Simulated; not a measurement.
# HfN/GaN/W: conductance against the thickness of the layer, part 5 of 7

Aim: the conductance of HfN/GaN/W junctions as the barrier thickens. The lower electrode is HfN rock salt(001), the upper one W bcc(001); the barrier is GaN zinc blende(001) (Ga and Ga faces). In the first transport cell, after relaxation, the nearest pair of electrode and barrier is Hf–Ga at 3.03 Å, at a slant, at the lower face and W–Ga at 2.83 Å, at a slant, at the upper one. All share a net of side 3.203 Å, which strains the lower electrode by +0.0 %, the upper one by +1.0 % and the barrier by -0.4 %, against typed lattice constants near PBE's. The first steps treat the bulk electrodes alone.

PBE DFT, plane waves, PAW files (the session's first sound run).

So far, transmission at the Fermi level (a spin, zone mean): step 5 (T(E) of the junction) 3.6e-4; step 6 (40 atoms, atomic planes in the barrier 5, gap between the …) 0.0121; step 7 (42 atoms, atomic planes in the barrier 7, gap between the …) 0.00178. Also channels of the lower lead: step 5 1.44.

### 8. Conductance, 44 atoms

Level of this step: PBE DFT, plane waves, PAW files; ballistic transmission by layer matching between semi-infinite leads.

System of this step: HfN/GaN/W. The cell holds 44 atoms: 16 N, 12 Hf, 5 Ga and 11 W. Its edges and angles: a = 3.203 Å, b = 3.203 Å, c = 68.360 Å, α = 90.0°, β = 90.0°, γ = 90.0°. Regions: left electrode, 24 atoms (12 N and 12 Hf); barrier, 9 atoms (5 Ga and 4 N); right electrode, 11 atoms (11 W). Vacuum lies along c.

Barrier layers are added or taken out in the middle, and the relaxed faces stay.

input.yaml

```yaml
crystal:
  lattice:
    - [3.203, 0.0, 0.0]
    - [0.0, 3.203, 0.0]
    - [0.0, 0.0, 68.3600644751]
  atoms:
    - { symbol: "N", position: [0.5, 0.5, 0.1023989672] }
    - { symbol: Hf, position: [0.0, 0.0, 0.1023989672] }
    - { symbol: "N", position: [0.0, 0.0, 0.1357082688] }
    - { symbol: Hf, position: [0.5, 0.5, 0.1357082688] }
    - { symbol: "N", position: [0.5, 0.5, 0.1690175705] }
    - { symbol: Hf, position: [0.0, 0.0, 0.1690175705] }
    - { symbol: "N", position: [0.0, 0.0, 0.2023268721] }
    - { symbol: Hf, position: [0.5, 0.5, 0.2023268721] }
    - { symbol: "N", position: [0.5, 0.5, 0.2356361738] }
    - { symbol: Hf, position: [0.0, 0.0, 0.2356361738] }
    - { symbol: "N", position: [0.0, 0.0, 0.2689454754] }
    - { symbol: Hf, position: [0.5, 0.5, 0.2689454754] }
    - { symbol: "N", position: [0.5, 0.5, 0.302254777] }
    - { symbol: Hf, position: [0.0, 0.0, 0.302254777] }
    - { symbol: "N", position: [0.0, 0.0, 0.3355640787] }
    - { symbol: Hf, position: [0.5, 0.5, 0.3355640787] }
    - { symbol: "N", position: [0.5, 0.5, 0.3688733803] }
    - { symbol: Hf, position: [0.0, 0.0, 0.3688733803] }
    - { symbol: "N", position: [0.0, 0.0, 0.402182682] }
    - { symbol: Hf, position: [0.5, 0.5, 0.402182682] }
    - { symbol: "N", position: [0.5, 0.5, 0.4354919836] }
    - { symbol: Hf, position: [0.0, 0.0, 0.4354919836] }
    - { symbol: "N", position: [0.0, 0.0, 0.4667016512] }
    - { symbol: Hf, position: [0.5, 0.5, 0.4704067727] }
    - { symbol: Ga, position: [0.5, 0.0, 0.507970188] }
    - { symbol: "N", position: [0.0, 0.0, 0.5253186725] }
    - { symbol: Ga, position: [0.0, 0.5, 0.5418501204] }
    - { symbol: "N", position: [0.5, 0.5, 0.5586602218] }
    - { symbol: Ga, position: [0.5, 0.0, 0.5752476933] }
    - { symbol: "N", position: [0.0, 0.0, 0.5920621589] }
    - { symbol: Ga, position: [0.0, 0.5, 0.6086831257] }
    - { symbol: "N", position: [0.5, 0.5, 0.6254297065] }
    - { symbol: Ga, position: [0.5, 0.0, 0.6432882524] }
    - { symbol: W, position: [0.0, 0.5, 0.6680658447] }
    - { symbol: W, position: [0.5, 0.0, 0.6889068154] }
    - { symbol: W, position: [0.0, 0.5, 0.7120950618] }
    - { symbol: W, position: [0.5, 0.0, 0.7352833081] }
    - { symbol: W, position: [0.0, 0.5, 0.7584715545] }
    - { symbol: W, position: [0.5, 0.0, 0.7816598009] }
    - { symbol: W, position: [0.0, 0.5, 0.8048480473] }
    - { symbol: W, position: [0.5, 0.0, 0.8280362937] }
    - { symbol: W, position: [0.0, 0.5, 0.85122454] }
    - { symbol: W, position: [0.5, 0.0, 0.8744127864] }
    - { symbol: W, position: [0.0, 0.5, 0.8976010328] }
kpoints:
  mp_grid: { grid: [8, 8, 1] }
scf:
  occupations: { method: fermi_dirac, width: 0.1 }
  max_iter: 150
hamiltonian:
  xc: pbe
output:
  transmission:
    kmesh: [26, 26]
    e_range: [-0.26, 0.27]
    de: 0.0375
    leads: [[10, 12], [38, 39]]
```

The run is started by

```bash
> dft run input.yaml --threads 8 --pin off --max-ram 24576MiB --backend cpu --events-out ev --progress --plain --runs-dir out
```

Numbers of over 12 decimals in the logs are rounded to 6 here.

Output:

```text
[...]
Crystal: 44 atoms, lattice volume = 701.320 Å³
Basis set: ecut = 420 eV, 13717 PW (Γ)
Bands: 367, of which v1, the nominal top of the filled ones, is band 306 counted from 1 (305 counted from 0)
Symmetry: 4 space group operations
[...]
k-points: 25 of 64
[...]
channels       : 1.408284e0 a spin
[...]
slowest decay  : 0.0040 /Å at (0.0385, 0.1154)
[...]
filled         : 35.0 meV under the level at which it is neutral
    channels       : 1.215976e0 a spin
[...]
slowest decay  : 0.0164 /Å at (0.2692, 0.2692)
  junction   : crystal 0 to crystal 1, 18.83 to 53.34 Å
    transmission   : 3.195082e-4 a spin
[...]
resistance     : 4.1198e0 Ω µm² beyond half of each lead's own
[key lines of the parts left out:]
SCF converged after 12 iterations
Free energy (F): -327985.925352 eV
Fermi energy:    16.011876 eV
```

Run time: 4 min. Hardware: 8 threads of Intel Xeon 6975P-C (Granite Rapids), shared host; peak memory 11 GiB; 25 min of CPU time.

One spin. The transmission, zone mean by energy, zero at the Fermi level:

```
energy (eV)  transmission, zone mean
     -0.260                  0.00129
     -0.223                  0.00102
     -0.185                   6.9e-4
     -0.147                   5.7e-4
     -0.110                   4.5e-4
     -0.072                   3.4e-4
     -0.035                   3.1e-4
      0.003                   3.2e-4
      0.040                   3.0e-4
      0.077                   2.8e-4
      0.115                   3.0e-4
      0.152                   2.8e-4
      0.190                   2.9e-4
      0.228                   3.9e-4
      0.265                   2.7e-4
```

G = 2.4e11 S/m² (1/G = 4.12 Ω µm²), 0.19 times the step before of this kind. The largest error estimate is 30 %, from the mesh across the current. In the worse lead the potential repeats within 24.9 meV, which the program lets pass, though it still puts 27 % of error on the junction's conductance through them.

### 9. Conductance, atomic planes in the barrier 11, gap between the electrodes 15.92 Å

System of this step: HfN/GaN/W. The cell holds 46 atoms: 17 N, 12 Hf, 6 Ga and 11 W. Cell: a = 3.203 Å, b = 3.203 Å, c = 70.643 Å, α = 90.0°, β = 90.0°, γ = 90.0°. Regions: left electrode, 24 atoms (12 N and 12 Hf); barrier, 11 atoms (6 Ga and 5 N); right electrode, 11 atoms (11 W). Vacuum lies along c.

Barrier layers are added or taken out in the middle, and the relaxed faces stay.

input.yaml

```yaml
crystal:
  lattice:
    - [3.203, 0.0, 0.0]
    - [0.0, 3.203, 0.0]
    - [0.0, 0.0, 70.6434230452]
  atoms:
    - { symbol: "N", position: [0.5, 0.5, 0.0990891961] }
    - { symbol: Hf, position: [0.0, 0.0, 0.0990891961] }
    - { symbol: "N", position: [0.0, 0.0, 0.1313218642] }
    - { symbol: Hf, position: [0.5, 0.5, 0.1313218642] }
    - { symbol: "N", position: [0.5, 0.5, 0.1635545323] }
    - { symbol: Hf, position: [0.0, 0.0, 0.1635545323] }
    - { symbol: "N", position: [0.0, 0.0, 0.1957872004] }
    - { symbol: Hf, position: [0.5, 0.5, 0.1957872004] }
    - { symbol: "N", position: [0.5, 0.5, 0.2280198685] }
    - { symbol: Hf, position: [0.0, 0.0, 0.2280198685] }
    - { symbol: "N", position: [0.0, 0.0, 0.2602525366] }
    - { symbol: Hf, position: [0.5, 0.5, 0.2602525366] }
    - { symbol: "N", position: [0.5, 0.5, 0.2924852047] }
    - { symbol: Hf, position: [0.0, 0.0, 0.2924852047] }
    - { symbol: "N", position: [0.0, 0.0, 0.3247178727] }
    - { symbol: Hf, position: [0.5, 0.5, 0.3247178727] }
    - { symbol: "N", position: [0.5, 0.5, 0.3569505408] }
    - { symbol: Hf, position: [0.0, 0.0, 0.3569505408] }
    - { symbol: "N", position: [0.0, 0.0, 0.3891832089] }
    - { symbol: Hf, position: [0.5, 0.5, 0.3891832089] }
    - { symbol: "N", position: [0.5, 0.5, 0.421415877] }
    - { symbol: Hf, position: [0.0, 0.0, 0.421415877] }
    - { symbol: "N", position: [0.0, 0.0, 0.451616776] }
    - { symbol: Hf, position: [0.5, 0.5, 0.4552021395] }
    - { symbol: Ga, position: [0.5, 0.0, 0.4915514184] }
    - { symbol: "N", position: [0.0, 0.0, 0.5083391599] }
    - { symbol: Ga, position: [0.0, 0.5, 0.5243362732] }
    - { symbol: "N", position: [0.5, 0.5, 0.5406030333] }
    - { symbol: Ga, position: [0.5, 0.0, 0.5566543595] }
    - { symbol: "N", position: [0.0, 0.0, 0.5729253426] }
    - { symbol: Ga, position: [0.0, 0.5, 0.5889766688] }
    - { symbol: "N", position: [0.5, 0.5, 0.605247652] }
    - { symbol: Ga, position: [0.5, 0.0, 0.6213313907] }
    - { symbol: "N", position: [0.0, 0.0, 0.6375366834] }
    - { symbol: Ga, position: [0.0, 0.5, 0.6548179999] }
    - { symbol: W, position: [0.5, 0.0, 0.6787947231] }
    - { symbol: W, position: [0.0, 0.5, 0.6989620655] }
    - { symbol: W, position: [0.5, 0.0, 0.7214008142] }
    - { symbol: W, position: [0.0, 0.5, 0.7438395629] }
    - { symbol: W, position: [0.5, 0.0, 0.7662783116] }
    - { symbol: W, position: [0.0, 0.5, 0.7887170603] }
    - { symbol: W, position: [0.5, 0.0, 0.8111558091] }
    - { symbol: W, position: [0.0, 0.5, 0.8335945578] }
    - { symbol: W, position: [0.5, 0.0, 0.8560333065] }
    - { symbol: W, position: [0.0, 0.5, 0.8784720552] }
    - { symbol: W, position: [0.5, 0.0, 0.9009108039] }
kpoints:
  mp_grid: { grid: [8, 8, 1] }
scf:
  occupations: { method: fermi_dirac, width: 0.1 }
  max_iter: 150
hamiltonian:
  xc: pbe
output:
  transmission:
    kmesh: [26, 26]
    e_range: [-0.26, 0.27]
    de: 0.0375
    leads: [[10, 12], [40, 41]]
```

Output:

```text
[...]
Crystal: 46 atoms, lattice volume = 724.746 Å³
Basis set: ecut = 420 eV, 14205 PW (Γ)
Bands: 378, of which v1, the nominal top of the filled ones, is band 315 counted from 1 (314 counted from 0)
Symmetry: 4 space group operations
[...]
k-points: 25 of 64
[...]
channels       : 1.408284e0 a spin
[...]
slowest decay  : 0.0043 /Å at (0.0385, 0.1154)
[...]
filled         : 35.1 meV under the level at which it is neutral
    channels       : 1.215976e0 a spin
[...]
slowest decay  : 0.0165 /Å at (0.2692, 0.2692)
  junction   : crystal 0 to crystal 1, 18.83 to 55.62 Å
    transmission   : 7.152741e-5 a spin
[...]
resistance     : 1.8653e1 Ω µm² beyond half of each lead's own
[key lines of the parts left out:]
SCF converged after 13 iterations
Free energy (F): -332153.831816 eV
Fermi energy:    15.828285 eV
```

It took 5.4 min on 8 threads; peak memory 12 GiB; 34 min of CPU time.

G = 5.4e10 S/m² (1/G = 18.7 Ω µm²), 0.22 times the step before of this kind. The largest error estimate is 35 %, from the mesh across the current. In the worse lead the potential repeats within 24.9 meV, which the program lets pass, though it still puts 24 % of error on the junction's conductance through them.

### 10. Conductance, atomic planes in the barrier 13, gap between the electrodes 18.21 Å

System of this step: HfN/GaN/W. The cell holds 48 atoms: 18 N, 12 Hf, 7 Ga and 11 W. Its edges and angles: a = 3.203 Å, b = 3.203 Å, c = 72.927 Å, α = 90.0°, β = 90.0°, γ = 90.0°. Regions: left electrode, 24 atoms (12 N and 12 Hf); barrier, 13 atoms (7 Ga and 6 N); right electrode, 11 atoms (11 W). Vacuum lies along c.

Barrier layers are added or taken out in the middle, and the relaxed faces stay.

input.yaml

```yaml
crystal:
  lattice:
    - [3.203, 0.0, 0.0]
    - [0.0, 3.203, 0.0]
    - [0.0, 0.0, 72.9267816153]
  atoms:
    - { symbol: "N", position: [0.5, 0.5, 0.0959866848] }
    - { symbol: Hf, position: [0.0, 0.0, 0.0959866848] }
    - { symbol: "N", position: [0.0, 0.0, 0.1272101387] }
    - { symbol: Hf, position: [0.5, 0.5, 0.1272101387] }
    - { symbol: "N", position: [0.5, 0.5, 0.1584335927] }
    - { symbol: Hf, position: [0.0, 0.0, 0.1584335927] }
    - { symbol: "N", position: [0.0, 0.0, 0.1896570467] }
    - { symbol: Hf, position: [0.5, 0.5, 0.1896570467] }
    - { symbol: "N", position: [0.5, 0.5, 0.2208805006] }
    - { symbol: Hf, position: [0.0, 0.0, 0.2208805006] }
    - { symbol: "N", position: [0.0, 0.0, 0.2521039546] }
    - { symbol: Hf, position: [0.5, 0.5, 0.2521039546] }
    - { symbol: "N", position: [0.5, 0.5, 0.2833274085] }
    - { symbol: Hf, position: [0.0, 0.0, 0.2833274085] }
    - { symbol: "N", position: [0.0, 0.0, 0.3145508625] }
    - { symbol: Hf, position: [0.5, 0.5, 0.3145508625] }
    - { symbol: "N", position: [0.5, 0.5, 0.3457743164] }
    - { symbol: Hf, position: [0.0, 0.0, 0.3457743164] }
    - { symbol: "N", position: [0.0, 0.0, 0.3769977704] }
    - { symbol: Hf, position: [0.5, 0.5, 0.3769977704] }
    - { symbol: "N", position: [0.5, 0.5, 0.4082212243] }
    - { symbol: Hf, position: [0.0, 0.0, 0.4082212243] }
    - { symbol: "N", position: [0.0, 0.0, 0.4374765245] }
    - { symbol: Hf, position: [0.5, 0.5, 0.4409496292] }
    - { symbol: Ga, position: [0.5, 0.0, 0.4761608017] }
    - { symbol: "N", position: [0.0, 0.0, 0.4924229142] }
    - { symbol: Ga, position: [0.0, 0.5, 0.5079191533] }
    - { symbol: "N", position: [0.5, 0.5, 0.5236765964] }
    - { symbol: Ga, position: [0.5, 0.0, 0.5392253509] }
    - { symbol: "N", position: [0.0, 0.0, 0.5549868849] }
    - { symbol: Ga, position: [0.0, 0.5, 0.5705356394] }
    - { symbol: "N", position: [0.5, 0.5, 0.5862971734] }
    - { symbol: Ga, position: [0.5, 0.0, 0.6018459278] }
    - { symbol: "N", position: [0.0, 0.0, 0.6176074618] }
    - { symbol: Ga, position: [0.0, 0.5, 0.6331876141] }
    - { symbol: "N", position: [0.5, 0.5, 0.6488855144] }
    - { symbol: Ga, position: [0.5, 0.0, 0.6656257479] }
    - { symbol: W, position: [0.0, 0.5, 0.688851753] }
    - { symbol: W, position: [0.5, 0.0, 0.7083876501] }
    - { symbol: W, position: [0.0, 0.5, 0.7301238351] }
    - { symbol: W, position: [0.5, 0.0, 0.7518600201] }
    - { symbol: W, position: [0.0, 0.5, 0.7735962051] }
    - { symbol: W, position: [0.5, 0.0, 0.7953323901] }
    - { symbol: W, position: [0.0, 0.5, 0.8170685751] }
    - { symbol: W, position: [0.5, 0.0, 0.8388047602] }
    - { symbol: W, position: [0.0, 0.5, 0.8605409452] }
    - { symbol: W, position: [0.5, 0.0, 0.8822771302] }
    - { symbol: W, position: [0.0, 0.5, 0.9040133152] }
kpoints:
  mp_grid: { grid: [8, 8, 1] }
scf:
  occupations: { method: fermi_dirac, width: 0.1 }
  max_iter: 150
hamiltonian:
  xc: pbe
output:
  transmission:
    kmesh: [26, 26]
    e_range: [-0.26, 0.27]
    de: 0.0375
    leads: [[10, 12], [42, 43]]
```

Output:

```text
[...]
Crystal: 48 atoms, lattice volume = 748.171 Å³
Basis set: ecut = 420 eV, 14659 PW (Γ)
Bands: 389, of which v1, the nominal top of the filled ones, is band 324 counted from 1 (323 counted from 0)
Symmetry: 4 space group operations
[...]
k-points: 25 of 64
[...]
channels       : 1.408284e0 a spin
[...]
slowest decay  : 0.0039 /Å at (0.0385, 0.1154)
[...]
filled         : 35.0 meV under the level at which it is neutral
    channels       : 1.215976e0 a spin
[...]
slowest decay  : 0.0164 /Å at (0.2692, 0.2692)
  junction   : crystal 0 to crystal 1, 18.83 to 57.91 Å
    transmission   : 2.204557e-5 a spin
[...]
resistance     : 6.3141e1 Ω µm² beyond half of each lead's own
[key lines of the parts left out:]
SCF converged after 15 iterations
Free energy (F): -336321.738289 eV
Fermi energy:    15.655899 eV
```

Wall time 4.9 min (8 threads); peak memory 12 GiB.

One spin. The transmission, zone mean by energy, zero at the Fermi level:

```
energy (eV)  transmission, zone mean
     -0.260                   4.9e-5
     -0.223                   4.3e-5
     -0.185                   2.6e-5
     -0.147                   2.8e-5
     -0.110                   2.4e-5
     -0.072                   2.1e-5
     -0.035                   2.3e-5
      0.003                   2.2e-5
      0.040                   1.9e-5
      0.077                   1.5e-5
      0.115                   1.4e-5
      0.152                   1.4e-5
      0.190                   1.5e-5
      0.228                   2.8e-5
      0.265                   1.2e-5
```

G = 1.6e10 S/m² (1/G = 63.1 Ω µm²), 0.30 times the step before of this kind. The largest error estimate is 55 %, from the mesh across the current. In the worse lead the potential repeats within 25 meV, which the program lets pass, though it still puts 23 % of error on the junction's conductance through them.

### 11. Conductance on a fine mesh, atomic planes in the barrier 15, gap between the electrodes 20.49 Å

System of this step: HfN/GaN/W. The cell holds 50 atoms: 19 N, 12 Hf, 8 Ga and 11 W. Its edges and angles: a = 3.203 Å, b = 3.203 Å, c = 75.210 Å, α = 90.0°, β = 90.0°, γ = 90.0°. Regions: left electrode, 24 atoms (12 N and 12 Hf); barrier, 15 atoms (8 Ga and 7 N); right electrode, 11 atoms (11 W). Vacuum lies along c.

Barrier layers are added or taken out in the middle, and the relaxed faces stay.

input.yaml

```yaml
crystal:
  lattice:
    - [3.203, 0.0, 0.0]
    - [0.0, 3.203, 0.0]
    - [0.0, 0.0, 75.2101401853]
  atoms:
    - { symbol: "N", position: [0.5, 0.5, 0.0930725562] }
    - { symbol: Hf, position: [0.0, 0.0, 0.0930725562] }
    - { symbol: "N", position: [0.0, 0.0, 0.1233480749] }
    - { symbol: Hf, position: [0.5, 0.5, 0.1233480749] }
    - { symbol: "N", position: [0.5, 0.5, 0.1536235937] }
    - { symbol: Hf, position: [0.0, 0.0, 0.1536235937] }
    - { symbol: "N", position: [0.0, 0.0, 0.1838991124] }
    - { symbol: Hf, position: [0.5, 0.5, 0.1838991124] }
    - { symbol: "N", position: [0.5, 0.5, 0.2141746311] }
    - { symbol: Hf, position: [0.0, 0.0, 0.2141746311] }
    - { symbol: "N", position: [0.0, 0.0, 0.2444501499] }
    - { symbol: Hf, position: [0.5, 0.5, 0.2444501499] }
    - { symbol: "N", position: [0.5, 0.5, 0.2747256686] }
    - { symbol: Hf, position: [0.0, 0.0, 0.2747256686] }
    - { symbol: "N", position: [0.0, 0.0, 0.3050011873] }
    - { symbol: Hf, position: [0.5, 0.5, 0.3050011873] }
    - { symbol: "N", position: [0.5, 0.5, 0.335276706] }
    - { symbol: Hf, position: [0.0, 0.0, 0.335276706] }
    - { symbol: "N", position: [0.0, 0.0, 0.3655522248] }
    - { symbol: Hf, position: [0.5, 0.5, 0.3655522248] }
    - { symbol: "N", position: [0.5, 0.5, 0.3958277435] }
    - { symbol: Hf, position: [0.0, 0.0, 0.3958277435] }
    - { symbol: "N", position: [0.0, 0.0, 0.424194861] }
    - { symbol: Hf, position: [0.5, 0.5, 0.4275625233] }
    - { symbol: Ga, position: [0.5, 0.0, 0.4617046945] }
    - { symbol: "N", position: [0.0, 0.0, 0.4774730939] }
    - { symbol: Ga, position: [0.0, 0.5, 0.4924988715] }
    - { symbol: "N", position: [0.5, 0.5, 0.5077779232] }
    - { symbol: Ga, position: [0.5, 0.0, 0.5228546218] }
    - { symbol: "N", position: [0.0, 0.0, 0.5381376401] }
    - { symbol: Ga, position: [0.0, 0.5, 0.5532143388] }
    - { symbol: "N", position: [0.5, 0.5, 0.5684973571] }
    - { symbol: Ga, position: [0.5, 0.0, 0.5835740558] }
    - { symbol: "N", position: [0.0, 0.0, 0.5988570741] }
    - { symbol: Ga, position: [0.0, 0.5, 0.6139337728] }
    - { symbol: "N", position: [0.5, 0.5, 0.6292167911] }
    - { symbol: Ga, position: [0.5, 0.0, 0.6443239343] }
    - { symbol: "N", position: [0.0, 0.0, 0.6595452508] }
    - { symbol: Ga, position: [0.0, 0.5, 0.6757772555] }
    - { symbol: W, position: [0.5, 0.0, 0.6982981257] }
    - { symbol: W, position: [0.0, 0.5, 0.7172409185] }
    - { symbol: W, position: [0.5, 0.0, 0.7383171991] }
    - { symbol: W, position: [0.0, 0.5, 0.7593934797] }
    - { symbol: W, position: [0.5, 0.0, 0.7804697603] }
    - { symbol: W, position: [0.0, 0.5, 0.8015460408] }
    - { symbol: W, position: [0.5, 0.0, 0.8226223214] }
    - { symbol: W, position: [0.0, 0.5, 0.843698602] }
    - { symbol: W, position: [0.5, 0.0, 0.8647748826] }
    - { symbol: W, position: [0.0, 0.5, 0.8858511632] }
    - { symbol: W, position: [0.5, 0.0, 0.9069274438] }
kpoints:
  mp_grid: { grid: [8, 8, 1] }
scf:
  occupations: { method: fermi_dirac, width: 0.1 }
  max_iter: 150
hamiltonian:
  xc: pbe
output:
  transmission:
    kmesh: [26, 26]
    e_range: [-0.26, 0.27]
    de: 0.0375
    leads: [[10, 12], [44, 45]]
```

Output:

```text
[...]
Crystal: 50 atoms, lattice volume = 771.597 Å³
Basis set: ecut = 420 eV, 15131 PW (Γ)
Bands: 399, of which v1, the nominal top of the filled ones, is band 333 counted from 1 (332 counted from 0)
Symmetry: 4 space group operations
[...]
k-points: 25 of 64
[...]
channels       : 1.408284e0 a spin
[...]
slowest decay  : 0.0036 /Å at (0.0385, 0.1154)
[...]
filled         : 35.1 meV under the level at which it is neutral
    channels       : 1.215976e0 a spin
[...]
slowest decay  : 0.0164 /Å at (0.2692, 0.2692)
  junction   : crystal 0 to crystal 1, 18.83 to 60.19 Å
    transmission   : 6.444168e-6 a spin
[...]
resistance     : 2.1671e2 Ω µm² beyond half of each lead's own
[key lines of the parts left out:]
SCF converged after 15 iterations
Free energy (F): -340489.645474 eV
Fermi energy:    15.493913 eV
```

Elapsed: 4.9 min, on 8 threads; peak memory 13 GiB; 32 min of CPU time.

One spin. Transmission, zone mean against energy, zero at the Fermi level:

| energy (eV) | transmission, zone mean |
| --- | --- |
| -0.260 | 1.3e-5 |
| -0.223 | 1.1e-5 |
| -0.185 | 6.7e-6 |
| -0.147 | 7.8e-6 |
| -0.110 | 6.7e-6 |
| -0.072 | 6.2e-6 |
| -0.035 | 6.7e-6 |
| 0.003 | 6.4e-6 |
| 0.040 | 5.6e-6 |
| 0.077 | 4.3e-6 |
| 0.115 | 4.2e-6 |
| 0.152 | 3.9e-6 |
| 0.190 | 3.9e-6 |
| 0.228 | 5.8e-6 |
| 0.265 | 3.9e-6 |

G = 4.6e9 S/m² (1/G = 217 Ω µm²), 0.29 times the step before of this kind. The largest error estimate is 65 %, from the mesh across the current. In the worse lead the potential repeats within 24.9 meV, which the program lets pass, though it still puts 21 % of error on the junction's conductance through them.

(Part 5 of 7 ends here.)

[Logs are printed without paths, hosts, clocks, repeated set-up lines and the standing remarks that a program may print on its own settings, such as how far it seeks lower states.]

[Hosts, paths, dates, database ids (printed as entryN), source tags and the programs' standing remarks are cut or masked in the printed files.]
